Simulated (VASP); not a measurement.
## TePd: single point with PBEsol+U

Crystal: TePd.

```xyz
2
Lattice="4.0348 0.0000 0.0000 -2.0174 3.4942 0.0000 0.0000 0.0000 3.9377" Properties=species:S:1:pos:R:3 pbc="T T T"
Pd    0.0000    0.0000    0.0000
Te    2.0174    1.1647    1.9689
```

Measurements of this composition are mostly on another form, of space group No. 194.

```yaml
Program: VASP 6.6.1
Task: single point
Functional: PBEsol
Potentials_or_basis: VASP PAW PBE potentials, release 64 (Pd, Te)
Cutoff: 520 eV
k_mesh: 5 × 5 × 5
Occupations: gaussian, width 0.05 eV
Spin: collinear spin, ferromagnetic start
Starting_moments: "[0.5, 0.0] μB"
Fixed_moment: 0 μB
Hubbard_terms: Pd d U = 5 eV
```

```
Pressure                                              : -15.2 GPa
Net moment                                            : 0.00 μB per cell
Valence electrons inside the program's atomic spheres : Pd 9.54; Te 3.15
```

Stress tensor (GPa, compression positive):
```
-13.48   0.00   0.00
  0.00 -13.48   0.00
  0.00   0.00 -18.59
```

Eigenvalues of the final occupation matrices:
| site | spin | trace | eigenvalues |
| --- | --- | --- | --- |
| site 1 d | 1 | 4.57 | 0.86 0.86 0.94 0.94 0.96 |
| site 1 d | 2 | 4.57 | 0.86 0.86 0.94 0.94 0.96 |

It took 24 s on 1 thread of Intel(R) Xeon(R) Platinum 8488C (Sapphire Rapids), with other jobs on the host, peak memory 0.19 GiB.

Caveat: the PAW data sets were made with another functional, which shifts forces and pressure a little; the total moment is fixed, so each spin has its own Fermi level; the U is typed as a test and isn't derived for this compound. The run has no spin-orbit coupling, so splittings on Te are missing.
